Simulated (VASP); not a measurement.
# H₂O: electric field gradients, by potentials

H₂O, molecule in box, 3 atoms in the cell.

| Potentials | Vzz of H (V/Å²) | Vzz of O (V/Å²) | Time (s) |
|---|---|---|---|
| O, H | 47.39 | -167.67 | 106 |
| O_GW, H_GW | 45.71 | -170.51 | 94 |
| O_h, H_h | 46.09 | -167.40 | 128 |

## Input of the first row

INCAR:
```
SYSTEM = H2O
GGA = PE
PREC = Accurate
ENCUT = 950
EDIFF = 1E-7
LREAL = .False.
LASPH = .True.
ALGO = Normal
NELM = 120
LWAVE = .False.
LCHARG = .False.
ISMEAR = 0
SIGMA = 0.01
LEFG = .True.
QUAD_EFG = -25.58 2.86
```

KPOINTS:
```
k-points
0
Gamma
  1 1 1
```

POSCAR:
```
H2O
1.0
   10.0000000000      0.0000000000      0.0000000000
    0.0000000000     11.0000000000      0.0000000000
    0.0000000000      0.0000000000     10.0000000000
O H
1 2
Direct
    0.4628400000      0.5292090900      0.4823100000
    0.5397600000      0.5608636400      0.5279000000
    0.4767300000      0.4429545500      0.4789000000
```

Commands:
```
cat potpaw_PBE.64/O/POTCAR potpaw_PBE.64/H/POTCAR > POTCAR
mpirun -np 4 vasp_gam > vasp.out
```

Changes of the last row against the first:
```
- cat potpaw_PBE.64/O/POTCAR potpaw_PBE.64/H/POTCAR > POTCAR
+ cat potpaw_PBE.64/O_h/POTCAR potpaw_PBE.64/H_h/POTCAR > POTCAR
```

VASP 6.6.1 took 106 s on 4 cores (AMD EPYC 7R43 (Zen 3)), a shared host.
